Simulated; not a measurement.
input.yaml

```yaml
crystal:
  lattice:
    - [4.8493108846, 0.0, 0.0]
    - [-2.4246554423, 4.1996264169, 0.0]
    - [0.0, 0.0, 2.7122333654]
  atoms:
    - { symbol: Ta, position: [1.0, 0.0, 0.0] }
    - { symbol: Ta, position: [0.3333333333, 0.6666666667, 0.5] }
    - { symbol: Ta, position: [0.6666666667, 0.3333333333, 0.5] }
hamiltonian:
  xc: r2scan
  pseudopotentials:
    kind: paw
    paw:
      Ta: "pseudopotentials/Ta.paw"
basis:
  ecutwfc: 500
  fft_grid_basis: typed
kpoints:
  mp_grid: { grid: [10, 10, 15], shift: [0, 0, 0] }
magnetization:
  spin_polarized: false
scf:
  occupations: { method: fermi_dirac, width: 0.1 }
output:
  write_density: true
  write_potential: true
  elf: true
  volumetric_format: npy
```

Output

```
Engine: dft, x86_64-unknown-linux-gnu
Pseudopotentials: kind: paw
Pseudopotential: Ta, paw, valence charge 13, recommended cutoff 500 eV (meta_gga) 
Functional definition: r2SCAN
  parameter k0 = 0.174
  parameter k1 = 0.065
  parameter a1 = 4.9479
  exchange = r2scan_x(k0 = k0, k1 = k1, a1 = a1)
  correlation = r2scan_c
Crystal: 3 atoms, lattice volume = 55.235 Å³
Basis set: ecut = 500 eV, 1407 PW (Γ), exchange–correlation on 144×144×80 points (64 copies of the dense FFT grid, shifted against one another)
Bands: 24, of which v1, the nominal top of the filled ones, is band 20 counted from 1 (19 counted from 0)
Symmetry: 24 space group operations
Space group: P6/mmm (ITA 191), of the structure as read, at distance tolerance 3.8e-5 Å
k-points: 112 of 1500
Non-local potential: Ta, projectors of the file, l = 0: 3, l = 1: 2, l = 2: 2, l = 3: 1
PAW form: soft (Blöchl's): semilocal exchange-correlation on the pseudo side does not see the compensation charge
PAW frozen core: Ta, regenerated for the run's functional (the file was generated under x = pbe(κ = 0.804, μ = 0.2195149727645171), c = pbe(β = 0.06672455060314922))
PAW one-centre angular grid: Ta, 590 points (default); XC on 160 Gauss nodes
Initial density: superposition of atomic densities (neutral atoms: chi_scale 0, normalization atom), corrected by the library's trained network
Initial wavefunctions: pseudopotential atomic-orbital guess
Functional: x = r2scan, c = r2scan; τ floored in thin density (d = 2e-4 eV/Å³)
SCF iter   1: F=—  HF=-29832.283900 eV  |F-HF|=—  |Δ(HF+E_count)|=         —  Δρ=1.22e-2  dr2=1.08e-1  dr2_τ=5.26e-2  ethr=1.77e-3  ⟨swp⟩=5.0  Hψ=11662  notcnv=0
SCF iter   2: F=—  HF=-29832.332431 eV  |F-HF|=—  |Δ(HF+E_count)|=   4.85e-2  Δρ=6.93e-3  dr2=1.35e-2  dr2_τ=2.85e-3  ethr=2.76e-4  ⟨swp⟩=1.2  Hψ=3635  notcnv=0
SCF iter   3: F=—  HF=-29832.343963 eV  |F-HF|=—  |Δ(HF+E_count)|=   1.15e-2  Δρ=4.93e-3  dr2=4.13e-2  dr2_τ=2.43e-3  ethr=3.45e-5  ⟨swp⟩=2.1  Hψ=3774  notcnv=0  recentre
SCF iter   4: F=—  HF=-29832.338410 eV  |F-HF|=—  |Δ(HF+E_count)|=   5.55e-3  Δρ=1.99e-3  dr2=1.09e-3  dr2_τ=9.85e-5  ethr=3.45e-5  ⟨swp⟩=2.0  Hψ=3562  notcnv=0
SCF iter   5: F=—  HF=-29832.338864 eV  |F-HF|=—  |Δ(HF+E_count)|=   4.54e-4  Δρ=3.11e-4  dr2=7.07e-5  dr2_τ=6.32e-6  ethr=2.78e-6  ⟨swp⟩=2.2  Hψ=4318  notcnv=0
SCF iter   6: F=—  HF=-29832.338870 eV  |F-HF|=—  |Δ(HF+E_count)|=   6.13e-6  Δρ=7.57e-5  dr2=3.98e-6  dr2_τ=2.38e-7  ethr=1.81e-7  ⟨swp⟩=2.0  Hψ=3536  notcnv=0
SCF iter   7: F=-29832.338871 eV  HF=-29832.338871 eV  |F-HF|=2.24e-8  |Δ(HF+E_count)|=   1.12e-6  Δρ=1.15e-5  dr2=2.69e-8  dr2_τ=3.60e-9  ethr=2.56e-10  ⟨swp⟩=2.5  Hψ=8590  notcnv=0
SCF 1 converged in 7 iterations: F = -29832.338871 eV  dr2 = 2.69e-8
SCF converged after 7 iterations
Free energy (F): -29832.338871 eV
Harris-Foulkes:  -29832.338871 eV  (|F-HF|=2.24e-8)
Internal energy: -29832.247087 eV  (E = F + TS)
E sigma→0 (E₀):  -29832.292979 eV
Entropy (-TS):   -0.091784 eV (-30.595 meV/atom)
Fermi energy:    18.368943 eV
--- Per-component energies (eV) ---
  E_band       = -368.167955
  E_kinetic    = 1099.985908
  E_local      = -1698.568949  (includes V_loc(G=0)·N_el)
  E_nonlocal   = 45.091680
  E_hartree    = 589.155305
  E_xc         = -612.733822
  E_vxc        = -665.369096  (∫ρ·V_xc dr)
  E_paw        = -25268.883132  (= ΣΔE_a)
  E_vpaw       = -361.186072  (= ΣTr[D̂ρ^β])
  E_aug_tail   = 0.000240  (compensation charges beyond the density's cutoff)
  E_vtau       = 33.569278  (kinetic-family band-sum trace: ∫τ·v_τ [+ j·A + Jᵃ·Aᵃ] dr)
  E_ewald      = -3984.025476
  E_core_change = -2.268841  (= ΣΔE_core)
  E_smearing   = -0.091784  (= −TS)
  E_closure    = 0.000000  (closes the sum)
  Σ components = -29832.338871   (vs F -29832.338871, Δ=0.00e0)
--- Band table (eV; the first three rows and the last of 112) ---
  k-point 0: bands = ["-50.9495", "-50.8474", "-50.8223", "-17.1669", "-17.1669", "-16.9446", "-16.9446", "-16.3111", "-16.3111", "-16.1865", "-16.0104", "-15.9685", "9.8517", "14.4825", "16.1219", "16.7242", "16.7242", "16.7780", "16.7780", "17.5765", "19.4862", "19.4862", "21.9889", "21.9889"]
  k-point 1: bands = ["-50.9443", "-50.8436", "-50.8179", "-17.1593", "-17.1593", "-16.9329", "-16.9329", "-16.3105", "-16.3105", "-16.2481", "-16.0699", "-16.0327", "10.0046", "14.7011", "16.4017", "16.6776", "16.6776", "16.6949", "16.6949", "17.7819", "19.4848", "19.4848", "21.8395", "21.8395"]
  k-point 2: bands = ["-50.9295", "-50.8329", "-50.8054", "-17.1380", "-17.1380", "-16.8990", "-16.8990", "-16.4196", "-16.3094", "-16.3094", "-16.2360", "-16.2113", "10.4423", "15.3110", "16.4420", "16.4420", "16.5365", "16.5365", "17.2232", "18.3984", "19.4887", "19.4887", "21.2816", "21.2816"]
  k-point 111: bands = ["-50.7796", "-50.7663", "-50.7641", "-17.4596", "-17.4368", "-17.3961", "-16.9293", "-16.7326", "-16.6316", "-16.5792", "-16.5616", "-16.2676", "13.7696", "15.0799", "15.6424", "16.0343", "16.2897", "16.9159", "18.0377", "18.7157", "19.2254", "19.5237", "20.4528", "21.7017"]
```

Launched by

```sh
dft run input.yaml --threads 1 --pin off --max-ram 3584MiB --backend cpu --events-out ev --progress --plain --runs-dir out
```

On 1 thread of Intel(R) Xeon(R) Platinum 8259CL CPU @ 2.50GHz (Skylake/Cascade Lake) (shared host) this took about 34 s of wall time and 28 s of CPU time.
